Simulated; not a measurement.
Level of theory: DFT PBE, scalar-relativistic, plane waves, PAW. All cells share a 420 eV cutoff and Γ-centred k meshes spaced at most about 0.3 Å⁻¹ (about 0.25 or finer for metals, 2π included). No spin polarisation.

All energies are static (0 K, no zero-point motion).

Compare these two cells of La4LuF3, each relaxed at this level.

1.

```
La Lu F
1.0
    -1.87563    1.87563   14.82014
     1.87563   -1.87563   14.82014
     1.87563    1.87563  -14.82014
La Lu F
4 1 3
Direct
  0.19177 0.19177 0.00000
  0.80823 0.80823 0.00000
  0.59077 0.59077 0.00000
  0.40923 0.40923 0.00000
  0.00000 0.00000 0.00000
  0.75000 0.25000 0.50000
  0.25000 0.75000 0.50000
  0.50000 0.50000 0.00000
```

2.

```
La Lu F
1.0
     3.98927    0.00000    0.00000
    -1.99464    3.45481    0.00000
     0.00000    0.00000   16.19610
La Lu F
4 1 3
Direct
  0.00000 0.00000 0.00923
  0.00000 0.00000 0.43464
  0.33333 0.66667 0.62850
  0.33333 0.66667 0.20231
  0.00000 0.00000 0.79684
  0.00000 0.00000 0.27965
  0.33333 0.66667 0.04408
  0.33333 0.66667 0.36476
```

Question: Which would you expect to be lower, and how large is the difference?

Answer: Cell 2 is lower, by 16 meV/atom. Cell 1 has space group I4/mmm (No. 139), 26.1 Å³/atom and no gap on its mesh; cell 2 has space group P3m1 (No. 156), 27.9 Å³/atom and no gap. Counting F atoms around La and Lu (those within 1.25 times the shortest such distance or 1.15 times the sum of covalent radii; the shortest distance is added where it is long for a bond; a slash parts the counts of unlike sites), cell 1 has La 1/4, Lu 4 and cell 2 has La 1 from 4.3 Å/3/4/5, Lu 3 from 4.6 Å. The lower one is the more open, so pressure narrows the difference. Both come from invented guesses.

For metals, differences of a few meV/atom aren't resolved. Cells relaxed within their symmetry can be saddle points.
